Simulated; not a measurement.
Elements on the sites of an ideal hcp lattice, at a guessed lattice constant:

```
Si Ti
1.0
     2.87419   -4.97824    0.00000
     2.87419    4.97824    0.00000
     0.00000    0.00000    9.19740
Si Ti
8 8
Direct
  0.33333 0.16667 0.62500
  0.83333 0.16667 0.62500
  0.33333 0.66667 0.62500
  0.83333 0.66667 0.12500
  0.83333 0.66667 0.62500
  0.66667 0.33333 0.37500
  0.66667 0.33333 0.87500
  0.66667 0.83333 0.37500
  0.33333 0.16667 0.12500
  0.83333 0.16667 0.12500
  0.33333 0.66667 0.12500
  0.16667 0.33333 0.37500
  0.16667 0.33333 0.87500
  0.66667 0.83333 0.87500
  0.16667 0.83333 0.37500
  0.16667 0.83333 0.87500
```

Cell and atoms were relaxed without symmetry on coarser meshes and computed once more. Computed with DFT PBEsol, scalar-relativistic, plane waves, PAW.

Plane waves to 420 eV, a k mesh through Γ of 8×7×4 on the computed 16-atom cell and Gaussian smearing (0.10 eV); no spin polarisation.

The relaxation ran on 3×3×2 (shifted) and then 5×4×3 k points with a smearing of 0.1 eV, from sites shaken by 0.02 Å.

Problem. What does the relaxation give?

Solution. A volume of 14.71 Å³/atom and no gap on the mesh. It lies 0.50 eV/atom below the elements' standard states (static lattices, no corrections for gases). The atoms leave their sites by 0.45 Å (root mean square) and 0.61 Å at most, and the cell stretches by up to 25.4 % at fixed volume, so the lattice hasn't survived.

```yaml
crystal:
  lattice:
    - [1.62548, -4.94112, 0.06741]
    - [3.46553, 6.00366, -0.13695]
    - [-0.12059, -0.20405, 8.75933]
  atoms:
    - { symbol: Si, position: [0.20531, 0.10421, 0.63269] }
    - { symbol: Si, position: [0.74950, 0.13996, 0.64063] }
    - { symbol: Si, position: [0.29468, 0.64887, 0.63272] }
    - { symbol: Si, position: [0.75005, 0.66472, 0.07564] }
    - { symbol: Si, position: [0.74962, 0.61984, 0.62530] }
    - { symbol: Si, position: [0.74909, 0.39138, 0.34138] }
    - { symbol: Si, position: [0.75025, 0.32723, 0.91311] }
    - { symbol: Si, position: [0.74951, 0.84429, 0.33459] }
    - { symbol: Ti, position: [0.29084, 0.14629, 0.13115] }
    - { symbol: Ti, position: [0.74918, 0.10165, 0.14141] }
    - { symbol: Ti, position: [0.20828, 0.60444, 0.13189] }
    - { symbol: Ti, position: [0.21906, 0.35922, 0.41894] }
    - { symbol: Ti, position: [0.30999, 0.40300, 0.84981] }
    - { symbol: Ti, position: [0.75033, 0.90423, 0.85313] }
    - { symbol: Ti, position: [0.27940, 0.88929, 0.41891] }
    - { symbol: Ti, position: [0.18993, 0.84311, 0.84975] }
```

Cost: 2 runs of about 18 core-minutes in all (earlier runs that led there not counted), on Arm Neoverse V2 (shared hosts).